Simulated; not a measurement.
# Relaxing copper (omega (AlB2-type))

Method: DFT, BLYP, plane waves (420 eV) with PAW, scalar-relativistic. The PAW files were generated under PBE, with cores re-solved for the functional.

k-point mesh 9×9×13, Fermi-Dirac smearing 0.1 eV, no spin polarisation. Cell and atoms relax.

Starting structure:

```yaml
crystal:
  lattice:
    - [4.0562702462, 0.0, 0.0]
    - [-2.0281351231, 3.5128330778, 0.0]
    - [0.0, 0.0, 2.4864936609]
  atoms:
    - { symbol: Cu, position: [0.0, 0.0, 0.0] }
    - { symbol: Cu, position: [0.3333333333, 0.6666666667, 0.5] }
    - { symbol: Cu, position: [0.6666666667, 0.3333333333, 0.5] }
hamiltonian:
  xc: blyp
  pseudopotentials:
    kind: paw
    paw:
      Cu: "pseudopotentials/Cu.paw"
basis:
  ecutwfc: 420
  fft_grid_basis: typed
kpoints:
  mp_grid: { grid: [9, 9, 13], shift: [0, 0, 0] }
magnetization:
  spin_polarized: false
scf:
  occupations: { method: fermi_dirac, width: 0.1 }
relax:
  max_steps: 60
  f_tol: 0.01
  cell: {}
```

Problem. The pressure at the start is 12.8 GPa. By how much does the volume change?

Solution. From 11.81 to 12.94 Å³ per atom, 9.6 %. The final cell has a = 4.211 Å, c = 2.528 Å (c/a = 0.600).

Problem. How much energy does the relaxation gain?

Solution. 43.5 meV per atom.

Run time: the BLYP relaxation behind this (3 atoms in its input) took 24 s (wall time) on 2 threads of Arm Neoverse V1. The host was shared with other jobs. The program was a development build.
